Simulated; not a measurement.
System: WBr$_{4}$ (parent space group No. 12, strained and rattled), 10 atoms in the cell.

Method: r²SCAN, plane waves, PAW datasets (generated soft set 1).

Cutoff 450 eV; k-mesh 2×2×2 Γ-centred; Fermi–Dirac smearing of 0.15 eV; no spin polarisation; no spin–orbit coupling.

```yaml
crystal:
  lattice:
    - [-0.02448, -6.74345, -0.05230]
    - [-6.10723, -3.39406, -0.06004]
    - [-0.64760, -3.42398, -6.39156]
  atoms:
    - { symbol: W, position: [0.99960, 0.04764, 0.77018] }
    - { symbol: W, position: [0.41653, 0.03881, 0.75966] }
    - { symbol: Br, position: [0.93861, 0.79238, 0.08640] }
    - { symbol: Br, position: [0.96312, 0.31270, 0.47846] }
    - { symbol: Br, position: [0.47824, 0.30595, 0.47507] }
    - { symbol: Br, position: [0.42091, 0.79095, 0.06953] }
    - { symbol: Br, position: [0.00308, 0.28001, 0.95612] }
    - { symbol: Br, position: [0.41563, 0.78481, 0.59365] }
    - { symbol: Br, position: [0.88010, 0.83227, 0.61947] }
    - { symbol: Br, position: [0.52228, 0.25152, 0.91882] }
```
Lattice in Å, positions in fractions of it.

Problem. Would the cell expand or shrink if it were free to relax?

Solution. The pressure is 7.65 GPa, so at these settings the cell is compressed and would expand.

Problem. Which atom feels the largest force? Give all forces.

Solution. Br5, 2.089 eV/Å.

| atom | Fx (eV/Å) | Fy (eV/Å) | Fz (eV/Å) |
| --- | --- | --- | --- |
| W1 | 0.769 | 0.255 | -0.515 |
| W2 | 0.499 | 0.211 | -0.606 |
| Br3 | 0.369 | 0.312 | -0.425 |
| Br4 | -0.639 | -0.550 | 1.336 |
| Br5 | -1.023 | 0.465 | 1.762 |
| Br6 | 0.845 | -0.192 | -1.215 |
| Br7 | -1.729 | 0.537 | -0.975 |
| Br8 | 0.730 | -0.112 | 0.948 |
| Br9 | 0.794 | -0.812 | 0.610 |
| Br10 | -0.614 | -0.113 | -0.921 |

The stress includes the program's correction for the finite plane-wave basis.

The k-mesh is coarse, so these values belong to this mesh and can lie far from the converged ones. The cutoff lies below the one recommended for these datasets.
